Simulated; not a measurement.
## Polymorphs of ZnTe₃P₂Pt

Theory: DFT PBE, scalar-relativistic, plane waves, PAW. All cells share a 420 eV cutoff and Γ-centred k meshes spaced at most about 0.3 Å⁻¹ (about 0.25 or finer for metals, 2π included). No spin polarisation.

The zero of energy is the elements' standard structures at the same level; no fitted shifts are applied. The references include black phosphorus.

Temperature and zero-point effects are left out. Only the structures computed here compete, so a lower one can exist. Spin–orbit coupling, which can matter for Pt and Te, is left out. The reference forms of P and Te are held partly by dispersion forces, which this level lacks.

Invented guesses were relaxed alike, and ends that match in structure were merged. ΔE counts from the first row. Coordination counts P or Te atoms around Pt and Zn (for each partner element, those within 1.25 times its shortest distance or 1.15 times the sum of covalent radii, where it is the nearest in units of that sum or under 1.3; a plus sign parts groups by distance over the sum of covalent radii).

| # | reached from | type and space group | atoms | Å³/atom | coordination | ΔE (meV/atom) | gap on mesh (eV) |
| --- | --- | --- | --- | --- | --- | --- | --- |
| 1 | Ba3ZnN2O type (P4/mmm) | P4/mmm (No. 123) | 7 | 23.8 | Zn 2, Pt 6 | 0 | 0.00 |
| 2 | random cell | R-3m (No. 166) | 7 | 25.5 | Zn 2, Pt 6 | 175 | 0.00 |
| 3 | random cell | P4mm (No. 99) | 7 | 24.9 | Zn 5, Pt 2+4 | 198 | 0.00 |

The lowest: Space group P4/mmm (No. 123), tetragonal, a = 4.023 Å, c = 10.314 Å. Zn has 2 P at 2.33 Å; Te on a site of symmetry 4mm is surrounded by 1 Pt at 2.66 Å and 4 P at 2.85 Å; Te on a site of symmetry 4/mmm is surrounded by 2 P at 2.83 Å and 4 Pt at 2.84 Å; around P lie 1 Zn at 2.33 Å and 5 Te at 2.83–2.85 Å; Pt has 2 Te at 2.66 Å and 4 Te at 2.84 Å. Its energy over the elements is +0.05 eV/atom. A positive value: parting into the elements would lower its energy. An observed structure of this formula, if there is one, may be missing.

```cif
data_structure
_symmetry_space_group_name_H-M 'P4/mmm'
_symmetry_Int_Tables_number 123
_cell_length_a 4.0232
_cell_length_b 4.0232
_cell_length_c 10.3138
_cell_angle_alpha 90.000
_cell_angle_beta 90.000
_cell_angle_gamma 90.000
_cell_volume 166.94
loop_
_atom_site_label
_atom_site_type_symbol
_atom_site_symmetry_multiplicity
_atom_site_Wyckoff_symbol
_atom_site_fract_x
_atom_site_fract_y
_atom_site_fract_z
_atom_site_occupancy
Zn1 Zn 1 c 0.50000 0.50000 0.00000 1
Te1 Te 2 g 0.00000 0.00000 0.24223 1
Te2 Te 1 d 0.50000 0.50000 0.50000 1
P1 P 2 h 0.50000 0.50000 0.77399 1
Pt1 Pt 1 b 0.00000 0.00000 0.50000 1
```

The second: Space group R-3m (No. 166), trigonal, a = 7.406 Å, c = 11.280 Å. Zn is surrounded by 2 P at 2.22 Å; Te has 2 P at 2.63 Å and 2 Pt at 2.85 Å; P has 1 Zn at 2.22 Å, 3 Te at 2.63 Å and 1 Pt at 3.42 Å; Pt has 6 Te at 2.85 Å and 2 P at 3.42 Å. Counting P or Te atoms around Pt and Zn, the first and the second both have Zn 2, Pt 6. Cells relaxed within their symmetry can be saddle points. Some structure types and database cells were kept out of the candidates from the start, so a known form may be missing.
